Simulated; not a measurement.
System: Bi4Se3, a cell derived from the structure in space group 166 by a strain and random displacements, 7 atoms in the cell.

```
Bi Se
1.0
    -2.06485    3.54913    0.00275
    -4.18001   -0.02905    0.00446
    -2.09606    1.17531   13.41582
Bi Se
4 3
Cartesian
  -4.6257 1.4190 8.7036
  -4.5889 3.6701 12.3039
  -4.5092 1.3630 2.9474
  -2.4644 2.5352 4.6934
  -6.7351 2.5541 10.5719
  -2.4074 0.0807 0.3805
  -4.5352 3.7029 7.2012
```

Theory: PBE, plane waves, PAW datasets (generated soft set 1).

Cutoff 420 eV; k-mesh 3×3×1 Γ-centred; Fermi–Dirac smearing of 0.15 eV; no spin polarisation; no spin–orbit coupling.

As given, the pressure is 6.54 GPa.

```csv
atom,Fx (eV/Å),Fy (eV/Å),Fz (eV/Å)
Bi1,0.108,-0.389,0.311
Bi2,0.266,-0.008,0.023
Bi3,-0.131,-0.060,-0.843
Bi4,0.149,0.013,0.772
Se5,0.449,-0.288,-0.522
Se6,-0.660,0.304,0.947
Se7,-0.180,0.427,-0.688
```

(1) The cell is scaled to 98 % of its volume at fixed fractional coordinates. What happens?

## Answers

(1) The pressure rises by 1.66 GPa to 8.20 GPa, a clamped-ion bulk modulus of about 82 GPa at this volume, and the free energy changes by +26.2 meV/atom.

```
atom  Fx (eV/Å)  Fy (eV/Å)  Fz (eV/Å)
 Bi1      0.116     -0.421      0.373
 Bi2      0.285     -0.004     -0.014
 Bi3     -0.141     -0.066     -1.036
 Bi4      0.161      0.014      0.960
 Se5      0.467     -0.299     -0.551
 Se6     -0.698      0.317      1.113
 Se7     -0.190      0.459     -0.844
```

The stress includes the program's correction for the finite plane-wave basis.

The k-mesh is coarse, so these values belong to this mesh and can lie far from the converged ones. Spin–orbit coupling is left out, which matters for 6p elements such as Tl, Pb and Bi.
